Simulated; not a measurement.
# Na2S, relaxation

The command:

```bash
dft run input.yaml --threads 1 --pin off --max-ram 2560MiB --backend cpu --events-out ev --progress --plain --runs-dir out
```

input.yaml:

```yaml
crystal:
  lattice:
    - [0.0, 3.222417, 3.222417]
    - [3.222417, 0.0, 3.222417]
    - [3.222417, 3.222417, 0.0]
  atoms:
    - { symbol: Na, position: [0.25, 0.25, 0.25] }
    - { symbol: Na, position: [0.75, 0.75, 0.75] }
    - { symbol: S, position: [0.0, 0.0, 0.0] }
  symmetry: { tolerance: 0.0003 }
kpoints:
  mp_grid: { grid: [5, 5, 5], shift: [0, 0, 0] }
magnetization:
  spin_polarized: false
scf:
  occupations: { method: fermi_dirac, width: 0.0586 }
  max_iter: 50
hamiltonian:
  pseudopotentials: { kind: paw }
  xc: pbe
basis:
  ecutwfc: 420
output:
  forces: true
  stress: true
  eigenvalues: true
relax:
  max_steps: 2
  cell: {}
```

Origin of the cell: a known structure type with other elements, at an estimated volume, so it need not be a known compound.

Output (shortened):

```
SCF iter   1: F=—  HF=-3878.122359 eV  Δρ=3.43e-4  dr2=1.03e-4
SCF iter   2: F=—  HF=-3878.121632 eV  Δρ=6.57e-4  dr2=6.58e-4
SCF iter   3: F=—  HF=-3878.121453 eV  Δρ=1.45e-4  dr2=1.59e-5
SCF iter   4: F=—  HF=-3878.121423 eV  Δρ=5.98e-5  dr2=3.32e-6
SCF iter   5: F=—  HF=-3878.121428 eV  Δρ=7.98e-5  dr2=8.74e-6  recentre
SCF iter   6: F=—  HF=-3878.121425 eV  Δρ=2.61e-5  dr2=4.00e-7
SCF iter   7: F=-3878.121425 eV  HF=-3878.121425 eV  Δρ=1.00e-5  dr2=6.60e-8
relax step   1: F+E_penalty+E_count = -3878.121425 eV  Δ(F+E_penalty+E_count) = +0.000e0 eV  max|allowed force component| = 5.975e-18 eV/Å  Δτ_max = 0.0000 Å  P = +1.806 GPa  Ω = 66.923 Å³  ( […]
relax step   2: F+E_penalty+E_count = -3878.141089 eV  Δ(F+E_penalty+E_count) = -1.966e-2 eV  max|allowed force component| = 4.549e-17 eV/Å  Δτ_max = 0.0000 Å  P = +0.417 GPa  Ω = 69.833 Å³ […]
Error: variable-cell relaxation did not converge after 2 steps: max|allowed force component| = 4.55e-17 eV/Å (threshold 1.0e-2), largest principal stress residual = 4.17e-1 GPa on the free part of the cell (threshold 5.0e-2). […]
SCF 2 converged in 7 iterations: F = -3878.141089 eV  dr2 = 5.68e-12
Step failed. What follows is not a result of the run: it is the report of the last solve that finished, which converged after 7 SCF iterations.
Free energy (F): -3878.141089 eV
Harris-Foulkes:  -3878.141089 eV  (|F-HF|=2.91e-11)
Internal energy: -3878.141089 eV  (E = F + TS)
E sigma→0 (E₀):  -3878.141089 eV
Fermi energy:    3.376509 eV
--- Per-component energies (eV) ---
[… 15 lines left out …]
  atom   1  Na    -0.000000     0.000000     0.000000
  atom   2  Na     0.000000    -0.000000    -0.000000
  atom   3  S     -0.000000    -0.000000    -0.000000
  max |Σ_I F_I| component: 9.25e-18 eV/Å
--- Stress (GPa, compression-positive) ---
        0.413303       0.000000      -0.000000
       -0.000000       0.413303       0.000000
       -0.000000       0.000000       0.413303
  P = ⅓ Tr σ = 0.4133 GPa (4.133 kbar)
End of that report.
this run last wrote the structure of step 2 to <dir>
```

Problem. What went wrong?

Solution. It holds too few relaxation steps: `relax.max_steps` typed as 2. No converged result was reached.

Time: 1.6 s on 1 thread of Intel(R) Xeon(R) Platinum 8375C CPU @ 2.90GHz (Ice Lake), on a shared host, peak memory 0.43 GiB, from the program's own first density.
